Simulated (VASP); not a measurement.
# Shielding tensors and field gradients of Moissanite 6O SiC

Aim: NMR shielding tensors and field gradients of Moissanite 6O SiC. The cell has space group Cmc2_1. The start is a cell from a database of measured crystal structures.

Calculated with VASP 6.6.1; LDA; plane waves and PAW (Si, C), in the first sound run; inputs show where later runs differ.

### Step 1. The structure

Symmetry: Cmc2_1, No. 36, orthorhombic system. Conventional cell: a = 3.078 Å, b = 5.335 Å, c = 15.122 Å, α = 90.00°, β = 90.00°, γ = 90.00°. Nearest to Si lie 4 C at 1.87 to 1.92 Å. Nearest to Si lie 4 C at 1.87 to 1.91 Å. C has 4 Si at 1.87 to 1.91 Å nearest. Nearest to C lie 4 Si at 1.87 to 1.92 Å. Nearest to C lie 4 Si at 1.87 to 1.92 Å. Farther neighbours are not listed.

Structure file:

```cif
data_structure
_symmetry_space_group_name_H-M 'P 1'
_symmetry_Int_Tables_number 1
_cell_length_a 3.0796
_cell_length_b 3.0796
_cell_length_c 15.1219
_cell_angle_alpha 90.000
_cell_angle_beta 90.000
_cell_angle_gamma 120.038
_cell_volume 124.15
loop_
_atom_site_label
_atom_site_type_symbol
_atom_site_fract_x
_atom_site_fract_y
_atom_site_fract_z
_atom_site_occupancy
Si1 Si 0.16430 0.83570 0.80876 1
Si2 Si 0.83570 0.16430 0.30876 1
Si3 Si 0.49930 0.50070 0.97590 1
Si4 Si 0.50070 0.49930 0.47590 1
Si5 Si 0.83270 0.16730 0.64200 1
Si6 Si 0.16730 0.83270 0.14200 1
C7 C 0.17100 0.82900 0.68320 1
C8 C 0.82900 0.17100 0.18320 1
C9 C 0.84000 0.16000 0.51830 1
C10 C 0.16000 0.84000 0.01830 1
C11 C 0.50400 0.49600 0.84970 1
C12 C 0.49600 0.50400 0.34970 1
```

### Step 2. Relaxation

The atoms are relaxed first inside the given cell, which is kept (ISIF = 2), since values at the nuclei depend on the positions.

INCAR

```
SYSTEM = SiC
PREC = Accurate
ENCUT = 520
EDIFF = 1E-06
NELM = 100
ISMEAR = 0
SIGMA = 0.05
LREAL = .FALSE.
ALGO = Normal
GGA = CA
NBANDS = 36
LWAVE = .FALSE.
LCHARG = .FALSE.
KPAR = 4
IBRION = 2
NSW = 60
ISIF = 2
EDIFFG = -0.01
```

POSCAR

```
SiC
1.0
    1.5389000000     -2.6675000000      0.0000000000
    1.5389000000      2.6675000000      0.0000000000
    0.0000000000      0.0000000000     15.1219000000
Si C
6 6
Direct
    0.1643000000      0.8357000000      0.8087600000
    0.8357000000      0.1643000000      0.3087600000
    0.4993000000      0.5007000000      0.9759000000
    0.5007000000      0.4993000000      0.4759000000
    0.8327000000      0.1673000000      0.6420000000
    0.1673000000      0.8327000000      0.1420000000
    0.1710000000      0.8290000000      0.6832000000
    0.8290000000      0.1710000000      0.1832000000
    0.8400000000      0.1600000000      0.5183000000
    0.1600000000      0.8400000000      0.0183000000
    0.5040000000      0.4960000000      0.8497000000
    0.4960000000      0.5040000000      0.3497000000
```

KPOINTS

```
Automatic mesh
0
Gamma
8 8 2
0 0 0
```

Potentials, in the order of the species: Si and C (PBE family, release 64).

Started as:

```bash
$ mpirun -np 4 vasp_std
```

What it wrote:

```text
[banner, memory and clock lines left out]
running    4 mpi-ranks, on    1 nodes
 distrk:  each k-point on    1 cores,    4 groups
 distr:  one band on    1 cores,    1 groups

 POSCAR found type information on POSCAR SiC
 POSCAR found :  2 types and      12 ions
|                                                                             |
|               ----> ADVICE to this user running VASP <----                  |
|                                                                             |
|     You enforced a specific xc type in the INCAR file but a different       |
|     [... a line on the potential file left out ...]
|     I HOPE YOU KNOW WHAT YOU ARE DOING!                                     |
|                                                                             |

 LDA part: xc-table for (Slater(with rela. corr.)+CA(PZ))
 , standard interpolation
 POSCAR, INCAR and KPOINTS ok, starting setup
 FFT: planning ... GRIDC
 FFT: planning ... GRID_SOFT
 FFT: planning ... GRID
 WAVECAR not read
 entering main loop
       N       E                     dE             d eps       ncg     rms          rms(c)
DAV:   1     0.111112479249E+03    0.11111E+03   -0.21687E+04  3024   0.120E+03
DAV:   2    -0.992407165332E+02   -0.21035E+03   -0.19766E+03  3896   0.209E+02
DAV:   3    -0.110834438057E+03   -0.11594E+02   -0.11511E+02  3956   0.466E+01
DAV:   4    -0.111013869316E+03   -0.17943E+00   -0.17907E+00  3928   0.662E+00
DAV:   5    -0.111017830575E+03   -0.39613E-02   -0.39580E-02  3840   0.936E-01    0.202E+01
DAV:   6    -0.999209359759E+02    0.11097E+02   -0.33076E+01  3732   0.212E+01    0.849E+00
DAV:   7    -0.995750337353E+02    0.34590E+00   -0.30593E+00  4028   0.668E+00    0.380E+00
DAV:   8    -0.994708320068E+02    0.10420E+00   -0.20361E-01  3668   0.180E+00    0.121E+00
DAV:   9    -0.994550436839E+02    0.15788E-01   -0.28904E-02  3768   0.728E-01    0.168E-01
DAV:  10    -0.994551995793E+02   -0.15590E-03   -0.21182E-03  3644   0.201E-01    0.802E-02
DAV:  11    -0.994552115763E+02   -0.11997E-04   -0.57211E-05  3952   0.404E-02    0.328E-02
DAV:  12    -0.994552037709E+02    0.78054E-05   -0.10676E-05  3752   0.137E-02    0.131E-02
DAV:  13    -0.994552026045E+02    0.11664E-05   -0.52926E-06  3488   0.832E-03    0.199E-03
DAV:  14    -0.994552025996E+02    0.49367E-08   -0.20213E-07  2144   0.234E-03
   1 F= -.99455203E+02 E0= -.99455203E+02  d E =-.994552E+02
 curvature:   0.00 expect dE= 0.000E+00 dE for cont linesearch  0.000E+00
 trial: gam= 0.00000 g(F)=  0.217E+00 g(S)=  0.000E+00 ort = 0.000E+00 (trialstep = 0.100E+01)
 search vector abs. value=  0.217E+00
 bond charge predicted
       N       E                     dE             d eps       ncg     rms          rms(c)
DAV:   1    -0.994875499220E+02   -0.32347E-01   -0.16741E+01  3088   0.213E+01    0.112E+00
DAV:   2    -0.994942966905E+02   -0.67468E-02   -0.33182E-01  3976   0.279E+00    0.566E-01
DAV:   3    -0.994853208602E+02    0.89758E-02   -0.16811E-02  3912   0.761E-01    0.274E-01
DAV:   4    -0.994838926961E+02    0.14282E-02   -0.92044E-03  3912   0.450E-01    0.994E-02
DAV:   5    -0.994839631768E+02   -0.70481E-04   -0.11500E-03  3680   0.158E-01    0.595E-02
DAV:   6    -0.994839581639E+02    0.50130E-05   -0.35674E-05  3952   0.295E-02    0.190E-02
DAV:   7    -0.994839555658E+02    0.25981E-05   -0.75505E-06  3724   0.152E-02    0.101E-02
DAV:   8    -0.994839555197E+02    0.46102E-07   -0.17999E-06  2456   0.616E-03
   2 F= -.99483956E+02 E0= -.99483956E+02  d E =-.287529E-01
[... from here on, the cycles between the ionic steps are left out ...]
   3 F= -.99518650E+02 E0= -.99518650E+02  d E =-.634478E-01
   4 F= -.99520216E+02 E0= -.99520216E+02  d E =-.156537E-02
   5 F= -.99520483E+02 E0= -.99520483E+02  d E =-.183237E-02
   6 F= -.99521055E+02 E0= -.99521055E+02  d E =-.571803E-03
   7 F= -.99521078E+02 E0= -.99521078E+02  d E =-.595650E-03
   8 F= -.99521329E+02 E0= -.99521329E+02  d E =-.250140E-03
   9 F= -.99521550E+02 E0= -.99521550E+02  d E =-.471945E-03
  10 F= -.99521717E+02 E0= -.99521717E+02  d E =-.166223E-03
  11 F= -.99521834E+02 E0= -.99521834E+02  d E =-.284023E-03
  12 F= -.99521836E+02 E0= -.99521836E+02  d E =-.285100E-03
  13 F= -.99521877E+02 E0= -.99521877E+02  d E =-.417486E-04
  14 F= -.99521962E+02 E0= -.99521962E+02  d E =-.126715E-03
  15 F= -.99521945E+02 E0= -.99521945E+02  d E =-.109801E-03
  16 F= -.99521985E+02 E0= -.99521985E+02  d E =-.149237E-03
  17 F= -.99522015E+02 E0= -.99522015E+02  d E =-.300592E-04
  18 F= -.99522072E+02 E0= -.99522072E+02  d E =-.872592E-04
  19 F= -.99522032E+02 E0= -.99522032E+02  d E =-.473224E-04
  20 F= -.99522081E+02 E0= -.99522081E+02  d E =-.965691E-04
 curvature:  -0.51 expect dE=-0.206E-04 dE for cont linesearch -0.199E-08
 trial: gam= 0.19926 g(F)=  0.405E-04 g(S)=  0.000E+00 ort = 0.224E-05 (trialstep = 0.310E+00)
 search vector abs. value=  0.919E-04
 bond charge predicted
       N       E                     dE             d eps       ncg     rms          rms(c)
DAV:   1    -0.995220919413E+02   -0.10719E-04   -0.48201E-04  3040   0.115E-01    0.502E-03
DAV:   2    -0.995220921327E+02   -0.19134E-06   -0.76940E-06  3944   0.134E-02
  21 F= -.99522092E+02 E0= -.99522092E+02  d E =-.108212E-04
 trial-energy change:   -0.000011  1 .order   -0.000011   -0.000013   -0.000009
 step:   1.0293(harm=  1.0293)  dis= 0.00104  next Energy=   -99.522102 (dE=-0.211E-04)
 reached required accuracy - stopping structural energy minimisation
```

It took 2.7 min on 4 MPI ranks of Intel Xeon 6975P-C (Granite Rapids), shared host; peak memory 1.1 GiB.

Lines that name or quote the potential files are left out of all logs, and their timing lines are given in words.

OUTCAR, selected parts (step 2):

```text
ion  position               nearest neighbor table
   1  0.164  0.836  0.809-  11 1.87  11 1.87   7 1.90  11 1.92   5 3.08   3 3.09   3 3.09   5 3.09
                             5 3.09   3 3.10
   2  0.836  0.164  0.309-  12 1.87  12 1.87   8 1.90  12 1.92   6 3.08   4 3.09   4 3.09   6 3.09
                             6 3.09   4 3.10
   3  0.499  0.501  0.976-  10 1.87  10 1.87  11 1.91  10 1.92   6 3.07   6 3.08   6 3.08   1 3.09
                             1 3.09   1 3.10
   4  0.501  0.499  0.476-   9 1.87   9 1.87  12 1.91   9 1.92   5 3.07   5 3.08   5 3.08   2 3.09
                             2 3.09   2 3.10
   5  0.833  0.167  0.642-   7 1.87   7 1.87   9 1.87   7 1.91   4 3.07   4 3.08   4 3.08   1 3.08
                             1 3.09   1 3.09
   6  0.167  0.833  0.142-   8 1.87   8 1.87  10 1.87   8 1.91   3 3.07   3 3.08   3 3.08   2 3.08
                             2 3.09   2 3.09
   7  0.171  0.829  0.683-   5 1.87   5 1.87   1 1.90   5 1.91
   8  0.829  0.171  0.183-   6 1.87   6 1.87   2 1.90   6 1.91
   9  0.840  0.160  0.518-   5 1.87   4 1.87   4 1.87   4 1.92
  10  0.160  0.840  0.018-   6 1.87   3 1.87   3 1.87   3 1.92
  11  0.504  0.496  0.850-   1 1.87   1 1.87   3 1.91   1 1.92
  12  0.496  0.504  0.350-   2 1.87   2 1.87   4 1.91   2 1.92

  LATTYP: Found a base centered orthorhombic cell.
 ALAT       =     3.0778000000
 B/A-ratio  =     1.7333809864
 C/A-ratio  =     4.9132172331

 Subroutine GETGRP returns: Found  4 space group operations
 (whereof  2 operations were pure point group operations)

The static configuration has the point symmetry C_1h.
 The point group associated with its full space group is C_2v.

 Found     42 irreducible k-points:

   k-points           NKPTS =     42   k-points in BZ     NKDIM =     42   number of bands    NBANDS=     36

   dimension x,y,z NGX =    24 NGY =   24 NGZ =  112
   dimension x,y,z NGXF=    48 NGYF=   48 NGZF=  224

   ENCUT  =  520.0 eV  38.22 Ry    6.18 a.u.   5.73  5.73 28.12*2*pi/ulx,y,z

   NELECT =      48.0000    total number of electrons

 k-points in reciprocal lattice and weights: Automatic mesh
   0.00000000  0.00000000  0.00000000       0.008
   0.12500000  0.00000000  0.00000000       0.031
   0.25000000  0.00000000  0.00000000       0.031
   0.37500000  0.00000000  0.00000000       0.031
   0.50000000  0.00000000  0.00000000       0.016
   0.12500000  0.12500000  0.00000000       0.016
   0.25000000  0.12500000  0.00000000       0.031
   0.37500000  0.12500000  0.00000000       0.031
   0.50000000  0.12500000  0.00000000       0.031
[...]
-0.37500000  0.37500000  0.50000000       0.016
   0.50000000  0.50000000  0.50000000       0.008

 average (electrostatic) potential at core
       1 -79.9101       2 -79.9101       3 -79.9763       4 -79.9763       5 -79.9260
       6 -79.9260       7 -44.7901       8 -44.7901       9 -44.8504      10 -44.8504
      11 -44.7782      12 -44.7782

 E-fermi :   8.2170

 k-point     1 :       0.0000    0.0000    0.0000
  band No.  band energies     occupation
    ...
     20       7.6547      2.00000
     21       7.6600      2.00000
     22       7.9171      2.00000
     23       7.9605      2.00000
     24       7.9660      2.00000
     25      13.1190      0.00000
     26      13.2829      0.00000
     27      13.6925      0.00000
     28      14.2005      0.00000
     29      14.2941      0.00000
    ...

 k-point     2 :       0.1250    0.0000    0.0000
  band No.  band energies     occupation
    ...
     20       7.0719      2.00000
     21       7.3568      2.00000
     22       7.4052      2.00000
     23       7.7449      2.00000
     24       7.8361      2.00000
     25      13.1363      0.00000
     26      13.4581      0.00000
     27      13.5431      0.00000
     28      14.1512      0.00000
     29      14.3930      0.00000
    ...

 k-point     3 :       0.2500    0.0000    0.0000
  band No.  band energies     occupation
    ...
     20       6.2998      2.00000
     21       6.8031      2.00000
     22       6.8330      2.00000
     23       7.2428      2.00000
     24       7.4214      2.00000
     25      11.5512      0.00000
     26      11.7925      0.00000
     27      12.2472      0.00000
     28      12.8939      0.00000
     29      13.6423      0.00000
    ...

  Total       -1.9565701     -2.1837033     -2.4127035      0.0000000      0.0000000      0.0000000
  in kB      -25.2496174    -28.1807806    -31.1360378      0.0000000      0.0000000      0.0000000
  external PRESSURE =     -28.1888119 kB  Pullay stress =       0.0000000 kB

  energy-cutoff  :      520.00
  volume of cell :      124.15
      direct lattice vectors                 reciprocal lattice vectors
     1.538900000 -2.667500000  0.000000000     0.324907401 -0.187441425  0.000000000
     1.538900000  2.667500000  0.000000000     0.324907401  0.187441425  0.000000000
     0.000000000  0.000000000 15.121900000     0.000000000  0.000000000  0.066129256

 POSITION                                       TOTAL-FORCE (eV/Angst)
 -----------------------------------------------------------------------------------
      1.53890      1.77969     12.22992         0.000000     -0.004139     -0.001116
      1.53890     -1.77969      4.66897         0.000000      0.004139     -0.001116
      1.53890     -0.00044     14.75183         0.000000      0.005972     -0.002383
      1.53890      0.00044      7.19088         0.000000     -0.005972     -0.002383
      1.53890     -1.77917      9.71228         0.000000      0.006145      0.006101
      1.53890      1.77917      2.15133         0.000000     -0.006145      0.006101
      1.53890      1.77795     10.34026         0.000000      0.002140      0.003035
      1.53890     -1.77795      2.77931         0.000000     -0.002140      0.003035
      1.53890     -1.77758      7.82318         0.000000     -0.003294     -0.006457
      1.53890      1.77758      0.26223         0.000000      0.003294     -0.006457
      1.53890      0.00173     12.85630         0.000000     -0.004214      0.000821
      1.53890     -0.00173      5.29535         0.000000      0.004214      0.000821
 -----------------------------------------------------------------------------------
    total drift:                                0.000000     -0.000000     -0.000488

  FREE ENERGIE OF THE ION-ELECTRON SYSTEM (eV)
  ---------------------------------------------------
  free  energy   TOTEN  =       -99.5220921327 eV

  energy  without entropy=      -99.5220921327  energy(sigma->0) =      -99.52209213

 reached required accuracy - stopping structural energy minimisation

[... 3 further parts left out ...]
```

The PAW data sets were made with PBE, though LDA sets exist; this is a small mismatch. The run keeps the 4 symmetry operations of its start, so it cannot find a distortion of lower symmetry.

Relaxation path:

| step | energy less that of the first step (eV) | largest force (eV/Å) |
| --- | --- | --- |
| 1 | 0.0000 | 0.7190 |
| 2 | -0.0288 | 0.6716 |
| 3 | -0.0634 | 0.1802 |
| 4 | -0.0650 | 0.0983 |
| 5 | -0.0653 | 0.0602 |
| 6 | -0.0659 | 0.0341 |
| 7 | -0.0659 | 0.0375 |
| 8 | -0.0661 | 0.0320 |
| 9 | -0.0663 | 0.0470 |
| 10 | -0.0665 | 0.0338 |
| 11 | -0.0666 | 0.0195 |
| 12 | -0.0666 | 0.0218 |
| 13 | -0.0667 | 0.0212 |
| 14 | -0.0668 | 0.0181 |
| 15 | -0.0667 | 0.0505 |
| 16 | -0.0668 | 0.0315 |
| 17 | -0.0668 | 0.0262 |
| 18 | -0.0669 | 0.0102 |
| 19 | -0.0668 | 0.0290 |
| 20 | -0.0669 | 0.0133 |
| 21 | -0.0669 | 0.0087 |

The atoms that moved most (Å):

| atom | dx | dy | dz | length |
| --- | --- | --- | --- | --- |
| C9 | 0.000 | 0.036 | -0.015 | 0.039 |
| C10 | 0.000 | -0.036 | -0.015 | 0.039 |
| C7 | 0.000 | 0.023 | 0.009 | 0.024 |
| C8 | 0.000 | -0.023 | 0.009 | 0.024 |
| C11 | 0.000 | 0.023 | 0.007 | 0.024 |
| C12 | 0.000 | -0.023 | 0.007 | 0.024 |
| Si1 | 0.000 | -0.011 | 0.000 | 0.011 |
| Si2 | 0.000 | 0.011 | 0.000 | 0.011 |

The relaxed structure:

```
Si C
1.0
     1.53890   -2.66750    0.00000
     1.53890    2.66750    0.00000
     0.00000    0.00000   15.12190
Si C
6 6
Direct
  0.16641 0.83359 0.80876
  0.83359 0.16641 0.30876
  0.50008 0.49992 0.97553
  0.49992 0.50008 0.47553
  0.83349 0.16651 0.64227
  0.16651 0.83349 0.14227
  0.16674 0.83326 0.68379
  0.83326 0.16674 0.18379
  0.83319 0.16681 0.51734
  0.16681 0.83319 0.01734
  0.49968 0.50032 0.85018
  0.50032 0.49968 0.35018
```

Numbers from this step:

| Property | Result |
| --- | --- |
| free energy (TOTEN) | -99.5221 eV |
| Fermi energy | 8.217 eV |
| pressure | -2.819 GPa |

At LDA, with these data sets, the largest force is down to 0.0087 eV/Å.

(Part 1 of 6 ends here.)

[Lines on the potential files, build, host, timing and source positions are cut from VASP's logs without a mark.]

[Logs are printed without paths, hosts, clocks, repeated set-up lines and the standing remarks that a program may print on its own settings, such as how far it seeks lower states.]

[Hosts, paths, dates, database ids (printed as entryN), source tags and the programs' standing remarks are cut or masked in the printed files.]
